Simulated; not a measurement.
## GdBi: pressure against volume per atom

Periodic Kohn-Sham DFT of a crystal at fixed atoms; pressure and stress are positive in compression; the energy is the free energy less that of spherical unpolarised free atoms; site moments are those in the method's own spheres, positive along +z. The results are calculated, by an electronic-structure code.

Cell of the first row (space group Fm-3m, No. 225):
```
GdBi
1.0
      0.0000     3.1493     3.1493
      3.1493     0.0000     3.1493
      3.1493     3.1493     0.0000
Gd Bi
1 1
Direct
  0.00000 0.00000 0.00000
  0.50000 0.50000 0.50000
```

Settings of every row: method frozen-core PAW; functional PBE; relativity scalar; k mesh 11x11x11; filling fermi-dirac; smearing width 0.05 eV; wave cutoff 420 eV; paw set soft_2.

Atom:
```
element  start moment (bohr magneton)
     Gd                             7
     Bi                             0
```

Limits: no spin-orbit coupling on heavy atoms; open f shell, the state may not be the lowest; the cell comes from a prototype or a list of computed structures and needn't be the stable phase; with one magnetic atom in the cell only parallel moments are possible.

```
row  volume per atom (Å³)  pressure (GPa)  cell moment (bohr magneton)
  1                31.234             2.8                        6.985
  2                32.056           1.299                        6.984
  3                32.878          -0.008                        6.981
  4                  33.7               ?                            ?
  5                34.522          -2.152                        6.972
```

Question: what pressure should row 4 give?

Worked fit of pressure. Take u = (V_r/V)^(2/3) − 1 with V_r = 32.467 Å³ an atom, which is twice the finite (Eulerian) strain; such expansions in the strain, on which the Birch-Murnaghan equation of state is built, carry the rest volume and the bulk modulus. The shown rows have u = 0.02615, 0.00853, -0.00835, -0.04009. Least squares give pressure = 0.6238 + 77.675 × u + 210.65 × u² GPa; a straight line predicts inner rows, each left out in turn, worse (root mean square 0.14 against 0.0054 GPa). The rows lie off it by 0.001, -0.003, 0.002, 0.000. The withheld row has u = -0.02454, so the fit gives 0.6238 + 77.675 × (-0.02454) + 210.65 × (-0.02454)² = -1.155 GPa.

The calculation gave -1.149 GPa. The fit lies 0.006 GPa (0.12 % of the column's range) below it; its largest miss of a shown row is 0.003 GPa.

The other values of row 4: cell moment 6.976 bohr magneton.

Run times: 5 timed runs behind this (inputs of 2 atoms) took 11 to 24 s of wall time each (median 13 s), on one thread of Intel Xeon Platinum 8488C (Sapphire Rapids). Launch command: `dft run input.yaml --threads 1 --pin off --max-ram 3072MiB --backend cpu --events-out ev --progress --plain --runs-dir out`. The hosts were shared with other jobs. The program was a development build.
